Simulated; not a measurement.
Bi started on a Cl site in rocksalt LiCl, 64 atoms, charge −2

All numbers come from an electronic-structure code (PAW, plane waves, no spin–orbit coupling) at the single k point (¼, ¼, ¼) without its symmetry partners. The atoms were relaxed with PBEsol in a fixed cell; other functionals are single points on those atoms unless said otherwise. The valence top and gap of the host come from its small cell on a dense mesh, with the band extrema sought between the mesh points, lined up by the mean potential, PBEsol gap 6.34 eV, HSE06 gap 7.95 eV. The charge correction uses an assumed dielectric constant of 11.

Relaxed structure:

```
CELL_PARAMETERS angstrom
10.13271 0.00000 0.00000
0.00000 10.13271 0.00000
0.00000 0.00000 10.13271
ATOMIC_POSITIONS crystal
Cl 0.25019 0.00030 0.00038
Cl 0.25011 0.00042 0.50005
Cl 0.25015 0.50048 0.00065
Cl 0.75010 0.00024 0.00003
Cl 0.75033 0.00024 0.50005
Cl 0.75042 0.50033 0.00037
Cl 0.75050 0.50045 0.49991
Cl 0.99778 0.24798 0.00041
Cl 0.98680 0.23724 0.49998
Cl 0.99771 0.75280 0.00013
Cl 0.98677 0.76430 0.49984
Cl 0.50261 0.24791 0.00028
Cl 0.51396 0.23620 0.49967
Cl 0.50242 0.75267 0.00002
Cl 0.51373 0.76330 0.49956
Cl 0.99780 0.00056 0.24771
Cl 0.99771 0.00039 0.75252
Cl 0.98714 0.50059 0.23717
Cl 0.98646 0.50021 0.76404
Cl 0.50261 0.00012 0.24751
Cl 0.50243 0.00022 0.75232
Cl 0.51389 0.50060 0.23636
Cl 0.51371 0.50017 0.76360
Cl 0.25043 0.23702 0.23713
Cl 0.25001 0.23679 0.76442
Cl 0.25001 0.76393 0.23665
Cl 0.24971 0.76390 0.76341
Cl 0.75033 0.24809 0.24772
Cl 0.75022 0.24785 0.75250
Cl 0.75045 0.75287 0.24750
Cl 0.75015 0.75259 0.75231
Bi 0.25071 0.50023 0.50117
Li 0.00059 0.00045 0.00013
Li 0.99533 0.00087 0.50065
Li 0.99545 0.50060 0.00059
Li 0.99520 0.50017 0.49915
Li 0.50009 0.00038 0.99986
Li 0.50509 0.99995 0.49993
Li 0.50515 0.50040 0.99978
Li 0.50615 0.50279 0.49849
Li 0.25050 0.24532 0.00060
Li 0.25023 0.24474 0.49781
Li 0.25020 0.75497 0.99981
Li 0.24725 0.75566 0.49892
Li 0.75015 0.25055 0.00000
Li 0.75027 0.24535 0.50018
Li 0.75020 0.75028 0.99979
Li 0.75011 0.75499 0.50008
Li 0.25037 0.00045 0.24531
Li 0.25012 0.00019 0.75479
Li 0.25118 0.50074 0.24556
Li 0.24930 0.49822 0.75652
Li 0.75044 0.00037 0.25024
Li 0.74995 0.00024 0.74994
Li 0.75062 0.50055 0.24529
Li 0.74997 0.50025 0.75502
Li 0.00519 0.25560 0.25513
Li 0.00542 0.25569 0.74500
Li 0.00497 0.74552 0.25475
Li 0.00543 0.74472 0.74483
Li 0.49548 0.25563 0.25534
Li 0.49437 0.25595 0.74365
Li 0.49494 0.74576 0.25480
Li 0.49361 0.74432 0.74405
```

Chemical potentials μ are those of reference phases of the elements at zero temperature by the same functional (the usual solids, diamond for C, grey Sn, and the molecules H2, N2, O2, F2, Cl2, Br2 and S8).

```tsv
functional	E(defect) − E(host) − Σ nμ + q·E_VBM (eV)	monopole (eV)	alignment (eV)	formation energy at E_F = VBM (eV)	moment (μB)	wall time, shared host
PBEsol	14.35	0.73	0.14	15.22	0 (no spin)	13 s on NVIDIA H100 (relaxation)
HSE06	16.40	0.73	0.16	17.29	0 (no spin)	36 s on NVIDIA H100
```

Q: How does the monopole term follow by hand for this cubic cell?

A: q²·α·e²/(4πε₀)/(2εL) with the Madelung constant α = 2.837 and e²/4πε₀ = 14.40 eV·Å: 4 × 2.837 × 14.40 / (2 × 11 × 10.133) = 0.73 eV.

HSE06 one-electron levels near the gap (the ten most localised at most), from the host's valence top, not corrected for the charge's images:

| level (eV) | spin | filling | atoms sharing it | element of the atom with most weight |
| --- | --- | --- | --- | --- |
| 4.89 | both | 2.00 | 4.7 | Bi |
| 4.92 | both | 2.00 | 4.5 | Bi |
| 4.93 | both | 2.00 | 4.5 | Bi |

All elements are taken at their own reference at once; growth conditions shift these energies, within the limits that competing phases set.

One k point and a cell of this size can leave errors of several tenths of an eV in such numbers.
